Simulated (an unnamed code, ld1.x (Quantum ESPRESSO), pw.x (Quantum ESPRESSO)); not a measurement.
## Be (Z = 4): does the PAW potential hold in the solid?

- Element: beryllium (Be)
- Generator: ld1.x (Quantum ESPRESSO) 7.5
- Type: PAW
- Functional: PBEsol
- Relativity: scalar-relativistic
- Frozen core: [He]
- Valence charge: 2
- Reference configuration: 2s1 2p1
- Partial waves: 2s (bound): rcut 1.75, rcutus 3.16 bohr; 2s channel at 0.55 Ry: rcut 1.75, rcutus 3.16 bohr; 2p (bound): rcut 3.20, rcutus 4.40 bohr; 2p channel at 3.55 Ry: rcut 3.20, rcutus 4.40 bohr; 3d channel at 0.1 Ry: rc 3.95 bohr
- Local potential: the d channel
- Core correction: Bessel-smoothed model core inside 2.05 bohr
- Augmentation charge: PSQ, inside the norm-conserving radii

Crystal test: sc Be in pw.x 7.5, no spin, 15³ k-points, Fermi–Dirac smearing 0.01 Ry, cutoffs 40/320 Ry. The lattice is a test structure that the element need not adopt, and mesh and smearing are coarse.

pw.x input:

```
&control
  calculation='scf', prefix='x', pseudo_dir='./', outdir='./tmp', tstress=.true., disk_io='none'
/
&system
  ibrav=0, nat=1, ntyp=1, ecutwfc=40, ecutrho=320, nbnd=8,
  occupations='smearing', smearing='fd', degauss=0.01
/
&electrons
  conv_thr=1e-09, mixing_beta=0.4, electron_maxstep=70
/
ATOMIC_SPECIES
Be 1.0 Be.UPF
CELL_PARAMETERS angstrom
  2.15816259 0.00000000 0.00000000
  0.00000000 2.15816259 0.00000000
  0.00000000 0.00000000 2.15816259
ATOMIC_POSITIONS crystal
Be 0.0000 0.0000 0.0000
K_POINTS automatic
15 15 15 0 0 0
```

```bash
pw.x < Be.scf.in > Be.scf.out
```

Question: How does the run end?

Answer: Failed (cdiaghg: S matrix not positive definite). The largest radius (4.40 bohr) exceeds half the bond length (2.04 bohr), so the spheres overlap, which is one possible source of error among others. Atomic configuration tests: test run stopped at test 1 of 5 (negative rho). The log shows:

```
Message from routine setup:
     using ibrav=0 with symmetry is DISCOURAGED, use correct ibrav instead
     lattice parameter (alat)  =       4.0783  a.u.
     unit-cell volume          =      67.8343 (a.u.)^3
     number of electrons       =         2.00
     number of Kohn-Sham states=            8
     kinetic-energy cutoff     =      40.0000  Ry
     charge density cutoff     =     320.0000  Ry
     scf convergence threshold =      1.0E-09
     Exchange-correlation= SLA  PW   PSX  PSC
     number of k points=   120  Fermi-Dirac smearing, width (Ry)=  0.0100
     iteration #  1     ecut=    40.00 Ry     beta= 0.40
     Error in routine cdiaghg (25):
     S matrix not positive definite
```
